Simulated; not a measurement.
**Sn started on an As site in zincblende GaAs, 64 atoms, charge +1**

Method: DFT, PBEsol, PAW, plane waves.

Command:

```sh
dft run in.yaml --threads 8 --pin off --max-ram 118750MiB --runs-dir r --events-out ev --progress --plain --backend cuda --devices 0,
```

The input less its lattice and atoms:

```yaml
crystal:
  symmetry: { detect: false }
kpoints:
  mp_grid: { grid: [1, 1, 1], shift: [0.25, 0.25, 0.25] }
hamiltonian:
  xc: pbesol
total_charge: 1
scf:
  occupations: { method: fermi_dirac, width: 0.01 }
relax:
  f_tol: 0.03
  max_steps: 80
  escape_saddle: false
  adjacent_minimum: "off"
output:
  forces: true
  eigenvalues: true
  populations: true
  charged_corrections: { epsilon: 12.9 }
```

Start:

```xyz
64
Lattice="11.3200 0.0000 0.0000 0.0000 11.3200 0.0000 0.0000 0.0000 11.3200" Properties=species:S:1:pos:R:3 pbc="T T T"
Ga   11.2881   11.3121   11.3057
Ga    0.0102   11.2952    5.6622
Ga    0.0021    5.6229    0.0103
Ga    0.0154    5.6690    5.7034
Ga    5.6635   11.2957    0.0115
Ga    5.6474   11.3150    5.6537
Ga    5.6408    5.6551   11.2849
Ga    5.6678    5.6426    5.6681
Ga    2.8325    2.8297   11.3062
Ga    2.8168    2.7788    5.6420
Ga    2.8073    8.4516   11.3045
Ga    2.8624    8.4860    5.6507
Ga    8.4960    2.7883    0.0293
Ga    8.4705    2.8414    5.6667
Ga    8.5427    8.4598    0.0019
Ga    8.4988    8.5409    5.6473
Ga    2.8105    0.0239    2.8576
Ga    2.8421   11.2973    8.5005
Ga    2.8453    5.6698    2.8264
Ga    2.8432    5.6905    8.4742
Ga    8.4685    0.0075    2.8172
Ga    8.4935    0.0034    8.5083
Ga    8.5063    5.6779    2.8007
Ga    8.5027    5.6928    8.4874
Ga    0.0106    2.8233    2.8443
Ga    0.0094    2.8448    8.5351
Ga   11.3046    8.4650    2.8162
Ga   11.3134    8.4719    8.4842
Ga    5.6627    2.8545    2.7948
Ga    5.6636    2.8576    8.4727
Ga    5.6802    8.5019    2.8414
Ga    5.6366    8.4819    8.4904
As    1.3985    1.4063    1.3590
As    1.3959    1.4176    7.0848
As    1.3824    7.0541    1.4063
As    1.3883    7.0570    7.0762
As    7.0652    1.4034    1.4104
As    7.1045    1.4493    7.0533
As    7.0667    7.0730    1.4157
As    4.3080    4.2690    1.4412
As    4.2436    4.2318    7.0584
As    4.2525    9.9024    1.4274
As    4.2199    9.9189    7.0878
As    9.9187    4.2210    1.4329
As    9.9054    4.2327    7.0775
As    9.9187    9.9046    1.4424
As    9.9567    9.9276    7.0953
As    4.2231    1.3861    4.2457
As    4.2175    1.4374    9.9119
As    4.2233    7.0908    4.2772
As    4.2641    7.1099    9.9016
As    9.8758    1.4143    4.2372
As    9.9170    1.4126    9.9016
As    9.8810    7.0660    4.2615
As    9.8838    7.0554    9.9259
As    1.4016    4.2508    4.2271
As    1.4396    4.2528    9.9015
As    1.4268    9.9168    4.2421
As    1.4371    9.8652    9.9131
As    7.0492    4.2134    4.2744
As    7.1001    4.2674    9.8868
As    7.0678    9.8953    4.2326
As    7.0811    9.9068    9.9199
Sn    7.0587    7.0817    7.0792
```

Steps:

```json
{"step": "start", "energy less the first (eV)": "0.000", "largest force component (eV/Å)": "1.090"}
{"step": "1", "energy less the first (eV)": "-0.615", "largest force component (eV/Å)": "0.168"}
{"step": "2", "energy less the first (eV)": "-0.651", "largest force component (eV/Å)": "0.044"}
{"step": "3", "energy less the first (eV)": "-0.654", "largest force component (eV/Å)": "0.044"}
{"step": "4", "energy less the first (eV)": "-0.658", "largest force component (eV/Å)": "0.084"}
{"step": "5", "energy less the first (eV)": "-0.665", "largest force component (eV/Å)": "0.078"}
{"step": "6", "energy less the first (eV)": "-0.670", "largest force component (eV/Å)": "0.071"}
{"step": "7", "energy less the first (eV)": "-0.673", "largest force component (eV/Å)": "0.020"}
```

A structure on the way, about -0.61 eV from the start:

```
Ga As Sn
1.0
    11.32000    0.00000    0.00000
     0.00000   11.32000    0.00000
     0.00000    0.00000   11.32000
Ga As Sn
32 31 1
Direct
  0.99981 0.00077 0.00119
  0.00174 0.00002 0.49994
  0.00195 0.49772 0.00235
  0.00232 0.49915 0.50101
  0.49909 0.99919 0.00181
  0.49898 0.00132 0.49930
  0.49920 0.49869 0.99979
  0.49587 0.49322 0.49428
  0.25064 0.24814 0.99987
  0.24923 0.24707 0.49961
  0.24648 0.75181 0.00158
  0.25216 0.75011 0.49819
  0.75148 0.24758 0.00284
  0.74851 0.24951 0.49995
  0.75138 0.74913 0.99959
  0.75768 0.75776 0.49334
  0.25001 0.00044 0.25132
  0.24880 0.00155 0.75153
  0.24938 0.49968 0.24955
  0.25059 0.50041 0.74899
  0.75100 0.00288 0.24853
  0.74952 0.99969 0.75068
  0.75026 0.50090 0.24973
  0.75777 0.49444 0.75678
  0.00037 0.25022 0.25146
  0.00239 0.24890 0.75308
  0.00146 0.75119 0.24796
  0.00012 0.74988 0.74951
  0.49957 0.25097 0.24722
  0.49943 0.25094 0.74894
  0.50075 0.75056 0.24993
  0.49319 0.75552 0.75726
  0.12473 0.12494 0.12577
  0.12405 0.12506 0.62466
  0.12465 0.62375 0.12519
  0.12499 0.62521 0.62399
  0.62298 0.12465 0.12444
  0.62480 0.12455 0.62511
  0.62451 0.62465 0.12450
  0.37378 0.37438 0.12466
  0.37163 0.37213 0.62349
  0.37361 0.87440 0.12572
  0.37174 0.87833 0.62557
  0.87456 0.37440 0.12601
  0.87775 0.37111 0.62467
  0.87438 0.87532 0.12491
  0.87751 0.87747 0.62504
  0.37452 0.12572 0.37287
  0.37573 0.12467 0.87508
  0.37298 0.62445 0.37256
  0.37109 0.62553 0.87918
  0.87504 0.12466 0.37564
  0.87481 0.12412 0.87543
  0.87822 0.62462 0.37279
  0.87799 0.62379 0.87827
  0.12590 0.37347 0.37466
  0.12647 0.37493 0.87580
  0.12490 0.87484 0.37442
  0.12356 0.87553 0.87517
  0.62491 0.37189 0.37148
  0.62500 0.37167 0.87751
  0.62455 0.87776 0.37228
  0.62413 0.87711 0.87734
  0.62406 0.62493 0.62470
```

End:

```
Ga As Sn
1.0
    11.32000    0.00000    0.00000
     0.00000   11.32000    0.00000
     0.00000    0.00000   11.32000
Ga As Sn
32 31 1
Direct
  0.99906 0.00081 0.00074
  0.00168 0.00156 0.49988
  0.00173 0.49987 0.00172
  0.00387 0.49876 0.49846
  0.50000 0.00147 0.00153
  0.49976 0.99895 0.50184
  0.49933 0.50165 0.99988
  0.49503 0.49451 0.49459
  0.25030 0.25034 0.00015
  0.24990 0.24805 0.49987
  0.24808 0.75125 0.00217
  0.25046 0.74960 0.50039
  0.75141 0.25026 0.99974
  0.74818 0.24974 0.49916
  0.74800 0.75031 0.00019
  0.76502 0.75274 0.49534
  0.25038 0.99976 0.25039
  0.24833 0.00135 0.75160
  0.24974 0.49941 0.24813
  0.25060 0.49994 0.74988
  0.75134 0.99911 0.25057
  0.74815 0.99937 0.75000
  0.74845 0.49894 0.25004
  0.76486 0.49438 0.75494
  0.99996 0.24948 0.24982
  0.00234 0.24786 0.75133
  0.00272 0.75095 0.24796
  0.00163 0.75053 0.75040
  0.50009 0.24844 0.24928
  0.49893 0.24982 0.74833
  0.49898 0.74833 0.25049
  0.49523 0.75501 0.75714
  0.12440 0.12494 0.12499
  0.12484 0.12522 0.62455
  0.12490 0.62454 0.12538
  0.12484 0.62486 0.62516
  0.62397 0.12502 0.12520
  0.62441 0.12481 0.62499
  0.62435 0.62490 0.12523
  0.37534 0.37441 0.12451
  0.37216 0.37301 0.62389
  0.37468 0.87534 0.12563
  0.37106 0.87729 0.62661
  0.87422 0.37530 0.12479
  0.87822 0.37172 0.62239
  0.87389 0.87432 0.12500
  0.87748 0.87772 0.62615
  0.37520 0.12385 0.37497
  0.37444 0.12553 0.87540
  0.37187 0.62377 0.37312
  0.37018 0.62635 0.87834
  0.87403 0.12476 0.37534
  0.87338 0.12487 0.87407
  0.87894 0.62272 0.37093
  0.87717 0.62668 0.87783
  0.12642 0.37317 0.37344
  0.12445 0.37521 0.87505
  0.12462 0.87505 0.37529
  0.12368 0.87629 0.87646
  0.62315 0.37244 0.37257
  0.62306 0.37700 0.87250
  0.62367 0.87220 0.37720
  0.62315 0.87774 0.87787
  0.62101 0.62583 0.62518
```

The calculation finished and met its thresholds.

Time: 20 s of wall time on one NVIDIA GB300 with 8 processor threads, on a host shared with other runs; peak host memory 2.3 GiB.

Problem. How much energy did the relaxation gain, and which atom moved most?

Solution. 0.67 eV in 7 steps, from a start with small random displacements; atom 24 (Ga) moved 0.19 Å, the median atom 0.04 Å (drift of the whole cell removed).

The run had no spin, and a state with a moment may lie lower. The one k point has no symmetry partners, which can distort the end along one axis.
